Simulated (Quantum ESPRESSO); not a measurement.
Wanted: the native input for a Quantum ESPRESSO 7.5 run.

- Task: single point
- Functional: PBE
- Potentials or basis: GBRV 1.5 PBE
- Cutoff: 612 eV
- Density cutoff: 4898 eV
- k mesh: 3 × 3 × 3
- Occupations: gaussian, width 0.05 eV
- Spin: collinear spin, ferromagnetic start
- Starting moments: [2.0, 0.0] μB
- Hubbard terms: Pd d U = 1 eV
- Hubbard projectors: ortho-atomic
- Double: 5
- Magnetic state asked for: free
- Moments locked: none
- Start of the occupations: t2g_first
- Formal shell electrons: 1 d8
- Mixing beta: 0.3
- Nosym: yes
- SCF threshold: 8e-08 Ry
- Most SCF iterations: 120
- Mixing ndim: 12

PdS:

```xyz
2
Lattice="3.6087 0.0000 0.0000 -1.8043 3.1252 0.0000 0.0000 0.0000 3.5219" Properties=species:S:1:pos:R:3 pbc="T T T"
Pd    0.0000    0.0000    0.0000
S     1.8043    1.0417    1.7609
```

Measurements of this composition are mostly on another form, of space group No. 84.

One way to write it, as run:

pw.in

```
&CONTROL
  calculation = 'scf'
  prefix = 'pwscf'
  outdir = './tmp'
  pseudo_dir = './pseudo'
  tprnfor = .true.
  disk_io = 'nowf'
/
&SYSTEM
  ibrav = 0
  nat = 2
  ntyp = 2
  ecutwfc = 45
  ecutrho = 360
  nbnd = 21
  occupations = 'smearing'
  smearing = 'gaussian'
  degauss = 0.00367493
  nspin = 2
  starting_magnetization(1) = 0.125
  starting_magnetization(2) = 0
  nosym = .true.
/
&ELECTRONS
  conv_thr = 8d-08
  electron_maxstep = 120
  mixing_beta = 0.3
  mixing_ndim = 12
  startingpot = 'file'
/
ATOMIC_SPECIES
Pd   106.4200 pd_pbe_v1.4.uspp.F.UPF
S     32.0600 s_pbe_v1.4.uspp.F.UPF
CELL_PARAMETERS angstrom
   3.6086577700    0.0000000000    0.0000000000
  -1.8043288800    3.1251893000    0.0000000000
   0.0000000000    0.0000000000    3.5218711900
ATOMIC_POSITIONS crystal
Pd     0.0000000000    0.0000000000    0.0000000000
S      0.6666666667    0.3333333333    0.5000000000
K_POINTS automatic
3 3 3 0 0 0
HUBBARD {ortho-atomic}
U Pd-4d 1.0
```

start.in

```
&CONTROL
  calculation = 'scf'
  prefix = 'pwscf'
  outdir = './tmp'
  pseudo_dir = './pseudo'
  disk_io = 'nowf'
/
&SYSTEM
  ibrav = 0
  nat = 2
  ntyp = 2
  ecutwfc = 45
  ecutrho = 360
  nbnd = 21
  occupations = 'smearing'
  smearing = 'gaussian'
  degauss = 0.00367493
  nspin = 2
  starting_magnetization(1) = 0.125
  starting_magnetization(2) = 0
  nosym = .true.
/
&ELECTRONS
  conv_thr = 8d-08
  electron_maxstep = 1
  mixing_beta = 0.3
  mixing_ndim = 12
  scf_must_converge = .false.
/
ATOMIC_SPECIES
Pd   106.4200 pd_pbe_v1.4.uspp.F.UPF
S     32.0600 s_pbe_v1.4.uspp.F.UPF
CELL_PARAMETERS angstrom
   3.6086577700    0.0000000000    0.0000000000
  -1.8043288800    3.1251893000    0.0000000000
   0.0000000000    0.0000000000    3.5218711900
ATOMIC_POSITIONS crystal
Pd     0.0000000000    0.0000000000    0.0000000000
S      0.6666666667    0.3333333333    0.5000000000
K_POINTS automatic
3 3 3 0 0 0
HUBBARD {ortho-atomic}
U Pd-4d 1.0
```

occup.txt

```
 1.0000  0.0000  0.0000  0.0000  0.0000
 0.0000  1.0000  0.0000  0.0000  0.0000
 0.0000  0.0000  1.0000  0.0000  0.0000
 0.0000  0.0000  0.0000  1.0000  0.0000
 0.0000  0.0000  0.0000  0.0000  1.0000
 0.0000  0.0000  0.0000  0.0000  0.0000
 0.0000  1.0000  0.0000  0.0000  0.0000
 0.0000  0.0000  1.0000  0.0000  0.0000
 0.0000  0.0000  0.0000  0.0000  0.0000
 0.0000  0.0000  0.0000  0.0000  1.0000
 0.0000  0.0000  0.0000  0.0000  0.0000
 0.0000  0.0000  0.0000  0.0000  0.0000
 0.0000  0.0000  0.0000  0.0000  0.0000
 0.0000  0.0000  0.0000  0.0000  0.0000
 0.0000  0.0000  0.0000  0.0000  0.0000
 0.0000  0.0000  0.0000  0.0000  0.0000
 0.0000  0.0000  0.0000  0.0000  0.0000
 0.0000  0.0000  0.0000  0.0000  0.0000
 0.0000  0.0000  0.0000  0.0000  0.0000
 0.0000  0.0000  0.0000  0.0000  0.0000
```

Potentials or basis: GBRV 1.5 PBE.

Run with:

```console
$ OMP_NUM_THREADS=1 pw.x -in start.in > start.out
$ cp occup.txt tmp/pwscf.save/occup.txt
$ OMP_NUM_THREADS=1 pw.x -in pw.in > pw.out
```

It gave:

- Band gap on the k mesh: none (metal or under the smearing width)
- Net moment: 0.03 μB per cell
- Absolute moment: 0.03 μB per cell
- Valence electrons inside the program's atomic spheres: Pd 14.24; S 4.63

Caveat: the k mesh is coarse (spacing up to 0.67 Å⁻¹), so the values aren't converged.

It took 27 s on 1 thread of Arm Neoverse V2, on a shared host, peak memory 0.15 GiB.
